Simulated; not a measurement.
The structure comes from a relaxation in the same program, started in the rocksalt type, and has space group Fm-3m. Whether it is a known phase or the ground state wasn't checked.

LuAs: DFT, PBE, all-electron LAPW, scalar-relativistic.

```yaml
crystal:
  lattice:
    - [0.0, 2.8486542559, 2.8486542559]
    - [2.8486542559, 0.0, 2.8486542559]
    - [2.8486542559, 2.8486542559, 0.0]
  atoms:
    - { symbol: Lu, position: [0.0, 0.0, 0.0] }
    - { symbol: As, position: [0.5, 0.5, 0.5] }
kpoints:
  mp_grid: { grid: [10, 10, 10] }
  band_path:
    path:
      - [0.0, 0.0, 0.0]
      - [0.5, 0.0, 0.5]
      - [0.625, 0.25, 0.625]
      - [0.375, 0.375, 0.75]
      - [0.0, 0.0, 0.0]
      - [0.5, 0.5, 0.5]
      - [0.5, 0.25, 0.75]
      - [0.5, 0.0, 0.5]
    npoints: 8
scf:
  occupations: { method: fermi_dirac, width: 0.05 }
hamiltonian:
  xc: pbe
  pseudopotentials: { kind: all_electron, lapw: { basis_error: 0.0005 } }
output:
  forces: true
  stress: true
  eigenvalues: true
  populations: true
  dos: { projected: true, de: 0.2, e_range: [-14, 8] }
```

Output:

```
Lu: projections on atomic orbitals take those of the free atom 1s2 2s2 2p6 3s2 3p6 3d10 4s2 4p6 4d10 4f14 5s2 5p6 5d1 6s2, of charge +0.00 (hamiltonian.pseudopotentials.projection_atoms)
As: projections on atomic orbitals take those of the free atom 1s2 2s2 2p6 3s2 3p6 3d10 4s2 4p3, of charge +0.00 (hamiltonian.pseudopotentials.projection_atoms)
LAPW: plane waves up to 8.294 Å⁻¹, error target 5.0e-4 eV per atom; small_component_spin mean_spin; As in spheres of 1.343 Å, 23 of its electrons in bands, Dirac shells []; Lu in spheres of 1.505 Å, 41 of its electrons in bands, Dirac shells []
Engine: dft
Pseudopotentials: kind: all_electron
Pseudopotential: Lu, LAPW, valence charge 41, Koelling and Harmon's equation, gaussian nucleus
Pseudopotential: As, LAPW, valence charge 23, Koelling and Harmon's equation, gaussian nucleus
Functional definition: PBE
  parameter kappa = 0.804
  parameter beta = 0.06672455060314922
  exchange = pbe_x(kappa = kappa, mu = beta*pi^2/3)
  correlation = pbe_c(beta = beta)
Crystal: 2 atoms, lattice volume = 46.233 Å³
Basis set: ecut = 262.1210341470084 eV, 459 PW (Γ), exchange–correlation at level 2
Bands: 39, of which v1, the nominal top of the filled ones, is band 32 counted from 1 (31 counted from 0)
Symmetry: 48 space group operations
Space group: Fm-3m (ITA 225), of the structure as read, at distance tolerance 3.6e-5 Å
k-points: 47 of 1000
Non-local potential: Lu, projectors of the file, none
Non-local potential: As, projectors of the file, none
Initial density: superposition of atomic densities (chi_scale 0.1, normalization cell, long waves kept (reshape's long-wave potential 0.00 eV rms))
Initial wavefunctions: plane waves of lowest kinetic energy (no species holds an atomic orbital)
Functional: x = pbe(κ = 0.804, μ = 0.2195149727645171), c = pbe(β = 0.06672455060314922)
iter 1 solved again at ethr=1.76e-3 eV; its pass at ethr=1.00e-1 eV (dr2=1.12e0 eV) is discarded
SCF iter   1: F=—  HF=-457770.219420 eV  |F-HF|=—  |Δ(HF+E_count)|=         —  Δρ=3.45e-2  dr2=1.12e0  ethr=1.76e-3  ⟨swp⟩=2.0  Hψ=11094  notcnv=0
preconditioner: auto → none  [insulator: Δε(μ)=0.126 eV  Ē_g=13.952 eV  σ=0.050 eV  W_gap=0.50  n_scr=14 (ndim 8)  ℏωp=28.9 eV  f_vac=0.012  D(μ)=0.14/eV (n_scr^D=0)  ε∞_Penn≈5.3]
iter 2 solved again at ethr=2.18e-5 eV; its pass at ethr=1.76e-3 eV (dr2=1.40e-2 eV) is discarded
SCF iter   2: F=—  HF=-457769.932830 eV  |F-HF|=—  |Δ(HF+E_count)|=   2.87e-1  Δρ=7.12e-3  dr2=1.40e-2  ethr=2.18e-5  ⟨swp⟩=2.0  Hψ=9373  notcnv=0
SCF iter   3: F=—  HF=-457769.863818 eV  |F-HF|=—  |Δ(HF+E_count)|=   6.90e-2  Δρ=5.77e-3  dr2=2.14e-2  ethr=2.18e-5  ⟨swp⟩=3.0  Hψ=6121  notcnv=0
SCF iter   4: F=—  HF=-457769.853076 eV  |F-HF|=—  |Δ(HF+E_count)|=         —  Δρ=3.33e-3  dr2=7.22e-3  ethr=2.18e-5  ⟨swp⟩=2.0  Hψ=5456  notcnv=0
the basis was enlarged: its passes take 367.9 KiB over the memory plan, 1 of 1 planned eigensolver slots
SCF iter   5: F=—  HF=-457769.853985 eV  |F-HF|=—  |Δ(HF+E_count)|=   9.09e-4  Δρ=7.08e-4  dr2=1.96e-4  ethr=1.13e-5  ⟨swp⟩=2.0  Hψ=5389  notcnv=0
SCF iter   6: F=—  HF=-457769.853995 eV  |F-HF|=—  |Δ(HF+E_count)|=   1.05e-5  Δρ=1.24e-4  dr2=4.38e-6  ethr=3.06e-7  ⟨swp⟩=2.1  Hψ=5459  notcnv=0
SCF iter   7: F=—  HF=-457769.854001 eV  |F-HF|=—  |Δ(HF+E_count)|=   5.25e-6  Δρ=1.42e-5  dr2=1.08e-7  ethr=6.84e-9  ⟨swp⟩=3.0  Hψ=5613  notcnv=0
SCF iter   8: F=-457769.854001 eV  HF=-457769.854001 eV  |F-HF|=1.98e-9  |Δ(HF+E_count)|=   1.66e-8  Δρ=2.08e-6  dr2=9.52e-10  ethr=1.69e-10  ⟨swp⟩=2.1  Hψ=5459  notcnv=0
SCF 1 converged in 8 iterations: F = -457769.854001 eV  dr2 = 9.52e-10
NSCF: frozen V_eff on 57 k-points
SCF converged after 8 iterations
Free energy (F): -457769.854001 eV
Harris-Foulkes:  -457769.854001 eV  (|F-HF|=1.98e-9)
Internal energy: -457769.851195 eV  (E = F + TS)
E sigma→0 (E₀):  -457769.852598 eV
Entropy (-TS):   -0.002806 eV (-1.403 meV/atom)
Fermi energy:    14.487398 eV
--- Per-component energies (eV) ---
  E_band       = -4916.133312
  E_kinetic    = 502407.159098
  E_xc         = -10493.145146
  E_electrostatic = -949683.865147  (all electrons and nuclei)
  E_smearing   = -0.002806  (= −TS)
  E_closure    = 0.000000  (closes the sum)
  E_atoms      = -457757.814556  (free atoms, spherical and without spin; not in F)
  Σ components = -457769.854001   (vs F -457769.854001, Δ=0.00e0)
  Basis errors (estimates in eV, not in F): energy 1.7e-4 per atom: plane waves 1.5e-4 (8.2e-5 summed), levels above the bands 4.7e-78, relativity 4.1e-8, radial functions 1.8e-5, core shells 1.0e-8; eigenvalues (radial functions only) 8.9e-7; not estimated: angular momenta, meshes, grids; target (lapw.basis_error) 5.0e-4; muffin-tin radii As 1.343 Å, Lu 1.505 Å
--- Forces (eV/Å), atoms counted from 1 ---
  atom   1  Lu     0.00000000    -0.00000000     0.00000000
  atom   2  As     0.00000000     0.00000000    -0.00000000
  max |Σ_I F_I| component: 4.63e-30 eV/Å
--- Stress (GPa, compression-positive) ---
        0.007133      -0.000000       0.000000
       -0.000000       0.007133      -0.000000
        0.000000      -0.000000       0.007133
  P = ⅓ Tr σ = 0.0071 GPa (0.071 kbar)
--- Band table (eV; the first three rows and the last of 47) ---
  k-point 0: bands = ["-338.4192", "-338.4192", "-338.4192", "-172.4124", "-172.4124", "-172.4124", "-172.4015", "-172.4015", "-169.6786", "-113.0504", "-113.0504", "-113.0504", "-41.6651", "-20.1094", "-20.1094", "-20.0938", "-20.0938", "-20.0938", "-12.3139", "-12.3139", "-12.3139", "2.9058", "9.5185", "9.5185", "9.5185", "9.5522", "9.5959", "9.5959", "9.5959", "15.0458", "15.0458", "15.0458", "15.9727", "15.9727", "15.9727", "16.8487", "16.8487", "17.7232", "22.5052"]
  k-point 1: bands = ["-338.4192", "-338.4192", "-338.4192", "-172.4124", "-172.4124", "-172.4124", "-172.4015", "-172.4015", "-169.6786", "-113.0504", "-113.0504", "-113.0504", "-41.6648", "-20.1096", "-20.1096", "-20.0938", "-20.0937", "-20.0937", "-12.3265", "-12.3145", "-12.3145", "3.0279", "9.5152", "9.5234", "9.5234", "9.5540", "9.5929", "9.5929", "9.5960", "13.9178", "14.4320", "14.4320", "16.2115", "16.2115", "16.2766", "17.5720", "17.5720", "18.6149", "22.9207"]
  k-point 2: bands = ["-338.4192", "-338.4192", "-338.4192", "-172.4124", "-172.4124", "-172.4124", "-172.4015", "-172.4015", "-169.6786", "-113.0504", "-113.0504", "-113.0504", "-41.6639", "-20.1100", "-20.1100", "-20.0937", "-20.0935", "-20.0935", "-12.3593", "-12.3163", "-12.3163", "3.3724", "9.5064", "9.5373", "9.5373", "9.5589", "9.5853", "9.5853", "9.5964", "12.3487", "13.5853", "13.5853", "16.4555", "16.6825", "16.6825", "18.9580", "18.9580", "20.1917", "23.6281"]
  k-point 46: bands = ["-338.4192", "-338.4192", "-338.4192", "-172.4124", "-172.4124", "-172.4124", "-172.4015", "-172.4015", "-169.6786", "-113.0504", "-113.0504", "-113.0504", "-41.6607", "-20.1101", "-20.1088", "-20.0936", "-20.0929", "-20.0920", "-12.3998", "-12.3799", "-12.3574", "4.4349", "9.5383", "9.5532", "9.5642", "9.5770", "9.5781", "9.5827", "9.5947", "11.4762", "11.8757", "11.9458", "16.6793", "17.7337", "18.1954", "19.4915", "19.7052", "22.2753", "24.4310"]
--- Löwdin populations: 2 sites ---
  site symbol       q [e]
     0     Lu     70.5455
     1     As     33.4135
  spilling = 0.000394 (of n_electrons = 104.000000)
```

populations.tsv:

```
# site	symbol	l	j	q
# orbitals = lowdin
# n_electrons = 104.000000
# spilling = 0.000394
# projection_atom_Lu: 1s2 2s2 2p6 3s2 3p6 3d10 4s2 4p6 4d10 4f14 5s2 5p6 5d1 6s2
# projection_atom_As: 1s2 2s2 2p6 3s2 3p6 3d10 4s2 4p3
0	Lu	0_1S	-	2.000000
0	Lu	0_2S	-	1.999989
0	Lu	0_3S	-	1.999857
0	Lu	0_4S	-	1.998501
0	Lu	0_5S	-	1.972357
0	Lu	0_6S	-	0.476896
0	Lu	1_2P	-	6.000000
0	Lu	1_3P	-	5.999999
0	Lu	1_4P	-	5.999949
0	Lu	1_5P	-	5.990840
0	Lu	2_3D	-	10.000000
0	Lu	2_4D	-	9.999971
0	Lu	2_5D	-	2.116356
0	Lu	3_4F	-	13.990830
1	As	0_1S	-	1.999986
1	As	0_2S	-	1.999330
1	As	0_3S	-	1.985773
1	As	0_4S	-	1.500987
1	As	1_2P	-	5.999991
1	As	1_3P	-	5.997080
1	As	1_4P	-	3.933295
1	As	2_3D	-	9.997039
```

The run behind this (2 atoms in its input) took 35 s of wall time on one thread (processor not recorded). The program was a development build.
